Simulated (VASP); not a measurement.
# CdTe: relaxation of the cell

CdTe, F-43m (no. 216), 2 atoms in the cell. PBE; PAW potentials Te_GW, Cd_sv_GW (PBE set).

What the run is for: choice of potentials; Relaxation passes: 2.

## Input

INCAR.step1:
```
SYSTEM = CdTe
ALGO = Normal
EDIFF = 1E-7
EDIFFG = -0.005
EFERMI = MIDGAP
ENCUT = 540
GGA = PE
GGA_COMPAT = .FALSE.
IBRION = 2
ISIF = 3
ISMEAR = 0
LASPH = .TRUE.
LCHARG = .FALSE.
LREAL = .FALSE.
LWAVE = .FALSE.
NELM = 120
NELMIN = 4
NSW = 60
PREC = Accurate
SIGMA = 0.03
```

INCAR.step3, as INCAR.step1 but for:
```
- EDIFFG = -0.005
- IBRION = 2
- ISIF = 3
- NELMIN = 4
- NSW = 60
+ ISIF = 2
```

KPOINTS:
```
k-points
0
Gamma
  6 6 6
```

POSCAR.step1:
```
CdTe
1.0
    0.0000000000      3.2050000000      3.2050000000
    3.2050000000      0.0000000000      3.2050000000
    3.2050000000      3.2050000000      0.0000000000
Te Cd
1 1
Direct
    0.7500000000      0.7500000000      0.7500000000
    0.0000000000      0.0000000000      0.0000000000
```

Commands (each step's output is kept before the next begins):
```
cat potpaw_PBE.64/Te_GW/POTCAR potpaw_PBE.64/Cd_sv_GW/POTCAR > POTCAR
cp INCAR.step1 INCAR
cp POSCAR.step1 POSCAR
mpirun -np 1 vasp_std > vasp.out
cp CONTCAR POSCAR
mpirun -np 1 vasp_std > vasp.out
cp CONTCAR POSCAR
cp INCAR.step3 INCAR
mpirun -np 1 vasp_std > vasp.out
```

## Result

- Volume (A^3): 71.028
- Pressure left (GPa): 0.02
- Ionic steps: 6
- SCF steps in all: 85

Ionic steps (each pass sets up its plane waves anew for its first cell):

| Pass | Step | Energy (eV) | Volume (A^3/atom) | Pressure (GPa) | SCF steps |
|---|---|---|---|---|---|
| 1 | 1 | -4.78576 | 32.9218 | 3.46 | 14 |
| 1 | 2 | -4.82732 | 36.4268 | -1.11 | 13 |
| 1 | 3 | -4.83490 | 35.3590 | 0.01 | 12 |
| 2 | 4 | -4.86005 | 35.3590 | 0.18 | 14 |
| 2 | 5 | -4.86020 | 35.5669 | -0.06 | 9 |
| 2 | 6 | -4.86022 | 35.5142 | 0.00 | 9 |

The volume after each pass is 35.3590, 35.5142 A^3/atom.

VASP 6.6.1 took 99 s on 1 core (Intel Xeon Platinum 8488C (Sapphire Rapids)), a shared host.
